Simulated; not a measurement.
**Relaxing tantalum (omega (AlB2-type))**

All numbers below come from an electronic-structure code, DFT, r2SCAN, plane waves (500 eV) with PAW, scalar-relativistic. (PAW data from PBE, frozen cores regenerated.)

k-point mesh 8×8×11, Fermi-Dirac smearing 0.1 eV, no spin polarisation. Cell and atoms relax.

Starting structure:

```yaml
crystal:
  lattice:
    - [4.67351, 0.00000, 0.00000]
    - [-2.33676, 4.04738, 0.00000]
    - [0.00000, 0.00000, 2.86486]
  atoms:
    - { symbol: Ta, position: [0.00000, 0.00000, 0.00000] }
    - { symbol: Ta, position: [0.33333, 0.66667, 0.50000] }
    - { symbol: Ta, position: [0.66667, 0.33333, 0.50000] }
```

Q: What cell does the relaxation end in?

A: P6/mmm with a = 4.849 Å, c = 2.712 Å (c/a = 0.559); 18.41 Å³ per atom against 18.06 at the start (1.9 %).

Q: How much energy does the relaxation gain?

A: 106.5 meV per atom.

Time and hardware: the r2SCAN relaxation behind this (3 atoms in its input) took 98 s (wall time) on one thread of Intel Xeon Platinum 8259CL (Skylake/Cascade Lake). The host was shared with other jobs. The program was a development build.
